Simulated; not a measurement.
## GdSi2Ag2: Li interstitial

All numbers are calculated (PBE, collinear spin, no spin-orbit coupling; PAW set soft_2, 420 eV, k-mesh 4×4×2 shifted by half a step), not measured.

The relaxed host crystal (no gap at this level of theory):

```cif
data_structure
_symmetry_space_group_name_H-M 'P 1'
_symmetry_Int_Tables_number 1
_cell_length_a 6.1383
_cell_length_b 6.1383
_cell_length_c 6.1383
_cell_angle_alpha 140.091
_cell_angle_beta 140.091
_cell_angle_gamma 57.715
_cell_volume 94.37
loop_
_atom_site_label
_atom_site_type_symbol
_atom_site_fract_x
_atom_site_fract_y
_atom_site_fract_z
_atom_site_occupancy
Gd1 Gd 0.00000 0.00000 0.00000 1
Ag1 Ag 0.75000 0.25000 0.50000 1
Ag2 Ag 0.25000 0.75000 0.50000 1
Si1 Si 0.39283 0.39283 0.00000 1
Si2 Si 0.60717 0.60717 0.00000 1
```

Supercell of 20 atoms, rows of the matrix [[-1,1,0],[-1,-1,-2],[-1,-1,0]] times the cell vectors; Li interstitial at (0.071, 0.500, 0.571) in fractions of the cell above. Atoms are relaxed at the host's cell, from a start shaken by 0.05 Å near the defect.

Distances from the added Li (Å), by shell of the perfect crystal:

| shell | perfect crystal | relaxed, charge 0 |
| --- | --- | --- |
| 2 Gd | 2.12 | 2.43 |
| 2 Si | 2.13 | 2.42 |
| 2 Si | 2.66 | 2.42 |
| 2 Ag | 2.70 | 2.68 |

```csv
charge,moment of the cell (μB),moment on Li (μB),gap of the cell on the mesh (eV)
0,27.79,0.01,0.00
```

Formation energy of the neutral defect: 1.89 eV, taking atoms from and to the elements' standard states (no corrections for gases), so it belongs to those chemical potentials alone.

Caveats: Gd without a U keeps its half-filled shell, but its 4f levels lie too near the Fermi level; open f or d shells may hold a state above the lowest; small supercell, so energies and levels can be off by tenths of an eV; one random start near the defect, so other minima are possible.

Wall-clock times, where recorded: PBE single point (20 atoms), 7.1 s; PBE cell relaxation (2 runs, 5 atoms), 13 to 30 s each; PBE relaxation (21 atoms), 5.8 min. They ran on 8 threads of Arm Neoverse V2. Launch command: `dft run input.yaml --threads 8 --pin off --max-ram 14336MiB --backend cpu --events-out ev --progress --plain --runs-dir out`. The times give a sense of scale, and aren't a controlled comparison. The machines were shared with other jobs. The program was a development build.
